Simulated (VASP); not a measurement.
CsBi:

```
CELL_PARAMETERS angstrom
3.87482 0.00000 0.00000
-1.93741 3.35569 0.00000
0.00000 0.00000 6.54002
ATOMIC_POSITIONS crystal
Cs 0.00000 0.00000 0.50000
Bi 0.66667 0.33333 0.00000
```

The cell was built by a generator and needn't be a form met in nature.

```yaml
Program: VASP 6.6.1
Task: single point
Functional: PBE
Potentials_or_basis: VASP PAW PBE potentials, release 64 (Cs_sv, Bi_d)
Cutoff: 520 eV
k_mesh: 8 × 8 × 4
Occupations: fermi-dirac, width 0.05 eV
Spin: no spin polarisation
```

On this cell: pressure 0.0 GPa; largest force under 0.003 eV/Å; band gap on the k mesh none (metal or under the smearing width).

The same run follows on a disturbed copy (atoms moved at random, drawn with an rms of 0.05 Å):

```
Cs Bi
1.0
     3.87482    0.00000    0.00000
    -1.93741    3.35569    0.00000
     0.00000    0.00000    6.54002
Cs Bi
1 1
Direct
  0.99633 0.99716 0.49667
  0.66540 0.33223 0.99752
```

Question: What does the disturbed cell give?

Answer: The energy (extrapolated to zero smearing) moves by +0.0 meV/atom; pressure 0.0 GPa; largest force 0.014 eV/Å; band gap on the k mesh none (metal or under the smearing width).

Forces on the atoms (eV/Å):
```
Cs   0.003  0.003  0.013
Bi  -0.003 -0.003 -0.013
```

Stress tensor (GPa, compression positive):
```
-0.08 -0.01  0.00
-0.01 -0.06  0.00
 0.00  0.00  0.09
```

Caveats: spin-orbit coupling is left out, which moves the levels of the heavy elements.

Cost: of two timed runs behind this (PBE single point; inputs of 2 atoms), the shorter needed 42 s of wall time and the longer 83 s, on one MPI rank of Intel Xeon 6975P-C (Granite Rapids). Launch command: `mpirun -np 1 vasp_std > vasp.out`. The hosts were shared, so the times are rough.
